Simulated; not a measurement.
**ZnSe (zincblende) under strain**

ZnSe in the zincblende structure, relaxed with r2SCAN. Space group F-43m (No. 216), cubic; a = 5.665 Å in the conventional setting, 22.72 Å³ an atom. Around Zn lie 4 Se at 2.45 Å; around Se lie 4 Zn at 2.45 Å.

The axes x, y and z are those of this cell:
```yaml
crystal:
  lattice:
    - [0.00000, 2.83242, 2.83242]
    - [2.83242, 0.00000, 2.83242]
    - [2.83242, 2.83242, 0.00000]
  atoms:
    - { symbol: Zn, position: [0.00000, 0.00000, 0.00000] }
    - { symbol: Se, position: [0.25000, 0.25000, 0.25000] }
```

Unstrained: The PBE gap is direct at Γ: 1.294 eV. With r2SCAN the gap is 1.869 eV and direct, at Γ. With HSE06 the gap is 2.422 eV and direct, at Γ. Meshes: PBE 8×8×8, r2SCAN 8×8×8, HSE06 6×6×6. Strains are changes of length per length. After each strain the atoms were relaxed again with r2SCAN within the symmetry that the strain leaves, so tilts or polar shifts that break it weren't tested; points keep the names that they have in the unstrained zone. The values are computed, spin-unpolarised, and not measurements.

Changes of the least gap in eV (an overlap counts as a negative gap):
```
                      strain  volume change (%)  space group     PBE  r2SCAN   HSE06  energy rise, r2SCAN (meV/atom)
    uniaxial -0.81 % along z               -0.8        I-4m2  +0.013  +0.015  +0.016                             0.4
uniaxial -4.52 % along [111]               -4.5          R3m  -0.013  -0.014  -0.016                            18.4
    uniaxial -5.76 % along x               -5.8        I-4m2  +0.098  +0.113  +0.120                            22.4
```

Uniaxial -0.81 % along z, other directions held. HSE06: the gap goes from 2.422 to 2.438 eV (+0.016 eV); with r2SCAN the top three valence levels at Γ, degenerate before, become 1+2 from the top over 30 meV. Stress change with r2SCAN, compression positive: xx +0.44, yy +0.44, zz +0.74 GPa.

Uniaxial -4.52 % along [111], other directions held. HSE06: the gap goes from 2.422 to 2.406 eV (-0.016 eV); with r2SCAN the top three valence levels at Γ, degenerate before, become 1+2 from the top over 270 meV. Stress change with r2SCAN, compression positive: xx +3.30, yy +3.30, zz +3.30, xy +1.24, xz +1.24, yz +1.24 GPa.

Uniaxial -5.76 % along x, other directions held. HSE06: the gap goes from 2.422 to 2.542 eV (+0.120 eV); with r2SCAN the top three valence levels at Γ, degenerate before, become 1+2 from the top over 208 meV. Stress change with r2SCAN, compression positive: xx +5.55, yy +3.72, zz +3.72 GPa.

The runs are scalar-relativistic, without spin-orbit coupling.

The meshes of the hybrids are coarse, so their gaps aren't converged to the digits shown.

The splittings at Γ are without spin-orbit coupling, which regroups them where it is of like size or larger.

Wall-clock times with 2 atoms in the input: PBE single point (4 runs), 1.6 to 2.2 s each; r2SCAN single point (4 runs), 3.8 to 4.7 s each; HSE06 single point (4 runs), 41 to 90 s each. They ran on 4 threads of Intel Xeon at 2.5 GHz (Skylake/Cascade Lake), where recorded. Launch command of the longest: `dft run input.yaml --threads 4 --pin off --max-ram 4608MiB --backend cpu --events-out ev --progress --plain --runs-dir out`. Each time covers all that its run computed. Some hosts were shared with other jobs. The program was a development build.
